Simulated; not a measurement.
# AlIn2Sb2As: competing structures

These are results of DFT PBE, scalar-relativistic, plane waves, PAW, not measurements. All cells share a 420 eV cutoff and Γ-centred k meshes spaced at most about 0.3 Å⁻¹ (about 0.25 or finer for metals, 2π included). No spin polarisation.

Formation energies are uncorrected and refer to the elements' standard structures at the same level.

All energies are static (0 K, no zero-point motion). Larger cells and other orderings weren't all tried, so the list isn't exhaustive. For metals, differences of a few meV/atom aren't resolved. Spin–orbit coupling, which can matter for Sb, is left out. The reference form of As is held partly by dispersion forces, which this level lacks.

Invented guesses were relaxed alike, and ends that match in structure were merged. ΔE counts from the first row. Coordination counts As or Sb atoms around Al and In (for each partner element, those within 1.25 times its shortest distance or 1.15 times the sum of covalent radii, where it is the nearest in units of that sum or under 1.3; a plus sign parts groups by distance over the sum of covalent radii; the shortest distance is added where it exceeds 1.18 times the sum of covalent radii). The ends were matched against large subsets of the Crystallography Open Database and the Materials Project, so a missing match doesn't prove that a structure is unreported.

| # | reached from | type and space group | atoms | Å³/atom | coordination | ΔE (meV/atom) | gap on mesh (eV) | in databases |
| --- | --- | --- | --- | --- | --- | --- | --- | --- |
| 1 | LiCeCu2P2 type (P-3m1), changed on relaxing | P6/mmm (No. 191) | 6 | 25.2 | Al 8 from 3.0 Å, In 2+3 | 0 | 0.00 | no match |
| 2 | LaB2Pd2C type (I4/mmm) | I4/mmm (No. 139) | 6 | 31.5 | Al 4 from 2.9 Å, In 5 | 196 | 0.00 | no match |
| 3 | CeB2Ru2Rh type (Cmmm) | Cmmm (No. 65) | 6 | 30.1 | Al 4 from 3.4 Å, In 4 | 247 | 0.00 | no match |
| 4 | Sr2CuSeO2 type (P4/mmm) | P4/mmm (No. 123) | 6 | 30.0 | Al 2, In 4 | 365 | 0.00 | no match |
| 5 | random cell | P6/mmm (No. 191) | 6 | 42.4 | Al 6, In 1 | 503 | 0.00 | no match |
| 6 | random cell | P6/mmm (No. 191) | 6 | 41.4 | Al 2, In 6 from 4.0 Å | 503 | 0.00 | no match |

The lowest: Space group P6/mmm (No. 191), hexagonal, a = 5.425 Å, c = 5.927 Å. Al has 2 As at 2.96 Å and 6 Sb at 3.13 Å; around In lie 2 Sb at 2.96 Å, 3 In at 3.13 Å and 3 As at 3.13 Å; Sb is surrounded by 2 In at 2.96 Å, 3 Sb at 3.13 Å and 3 Al at 3.13 Å; As has 2 Al at 2.96 Å and 6 In at 3.13 Å. Its energy over the elements is +0.10 eV/atom. A positive value: parting into the elements would lower its energy. An observed structure of this formula, if there is one, may be missing.

```
Al In Sb As
1.0
     5.42453    0.00000    0.00000
    -2.71226    4.69778    0.00000
     0.00000    0.00000    5.92699
Al In Sb As
1 2 2 1
Direct
  0.00000 0.00000 0.00000
  0.33333 0.66667 0.50000
  0.66667 0.33333 0.50000
  0.33333 0.66667 0.00000
  0.66667 0.33333 0.00000
  0.00000 0.00000 0.50000
```

The second: Space group I4/mmm (No. 139), tetragonal, a = 4.130 Å, c = 22.133 Å. Al is surrounded by 4 As at 2.92 Å; In has 1 As at 2.88 Å and 4 Sb at 3.36 Å; Sb has 4 Sb at 2.92 Å and 4 In at 3.36 Å; As has 2 In at 2.88 Å and 4 Al at 2.92 Å. Counting As or Sb atoms around Al and In, the first has Al 8 from 3.0 Å, In 2+3 and the second has Al 4 from 2.9 Å, In 5. The second holds Sb–Sb nets (shortest 2.92 Å); in the first the shortest Sb–Sb distance is 3.13 Å, near bonding range too. Cells relaxed within their symmetry can be saddle points. Some structure types and database cells were kept out of the candidates from the start, so a known form may be missing.
